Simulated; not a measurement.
## rocksalt-structured PtSb

Level of theory: DFT, PBE, scalar-relativistic, no spin polarisation; plane waves to 420 eV with PAW datasets, 12×12×12 k-mesh, Gaussian smearing of 0.05 eV; PAW files: the program's generated set soft_2.

```xyz
2
Lattice="0.0000 2.7747 2.7747 2.7747 0.0000 2.7747 2.7747 2.7747 0.0000" Properties=species:S:1:pos:R:3 pbc="T T T"
Pt    2.7747    2.7747    2.7747
Sb    0.0000    0.0000    0.0000
```

The start was a prototype's sites filled with these elements. The Crystallography Open Database lists the compound in space group P63/mmc, so this is a trial structure.

The cell above was scaled in volume, its shape and atoms being fixed by the lattice's symmetry. Energies are counted from the cell above.

Cell and atoms are those of this level's equilibrium.

```json
{"V (Å³/atom)": "20.19", "ΔE (meV/atom)": "26.9", "P (GPa)": "7.8"}
{"V (Å³/atom)": "20.51", "ΔE (meV/atom)": "?", "P (GPa)": "?"}
{"V (Å³/atom)": "20.93", "ΔE (meV/atom)": "3.4", "P (GPa)": "2.5"}
{"V (Å³/atom)": "21.36", "ΔE (meV/atom)": "0.0", "P (GPa)": "0.0"}
{"V (Å³/atom)": "21.79", "ΔE (meV/atom)": "3.0", "P (GPa)": "-2.2"}
{"V (Å³/atom)": "22.22", "ΔE (meV/atom)": "11.7", "P (GPa)": "-4.2"}
{"V (Å³/atom)": "22.86", "ΔE (meV/atom)": "33.8", "P (GPa)": "-6.8"}
{"V (Å³/atom)": "23.50", "ΔE (meV/atom)": "65.3", "P (GPa)": "-8.9"}
```

Fill in the withheld row.

ΔE (meV/atom): 13.8, P (GPa): 5.4.

What do the points give for the equilibrium volume, the bulk modulus and its pressure derivative (third-order Birch–Murnaghan)?

V0 = 21.36 Å³/atom, B0 = 119 GPa, B0′ = 5.0.

B0·V0 = 118.9 GPa × 21.36 Å³ = 15.85 eV/atom sets the scale: near the minimum ΔE ≈ ½ B0 V0 x², with x = V/V0 − 1, and a pressure of 1.2 GPa squeezes the volume by about 1 %. At the ends of the curve: x = −5.5 % predicts 24.0 meV/atom and the run gives 26.9; x = +10.0 % predicts 79.1 meV/atom and the run gives 65.3. Compression costs more and expansion less than the parabola says, since the crystal stiffens as it shrinks; B0′ measures that.

No spin–orbit coupling, a notable omission for heavy elements. The cell is a metal with an odd number of electrons, and spin polarisation wasn't tried.

Cost: 8 of the runs behind this (PBE single point; inputs of 2 atoms) took 1.4 to 11 s of wall time each (median 1.5 s), on 2 threads of Arm Neoverse V2. Launch command: `dft run input.yaml --threads 2 --pin off --max-ram 2662MiB --backend cpu --events-out ev --progress --plain --runs-dir out`. The hosts were shared, and the program was a development build.
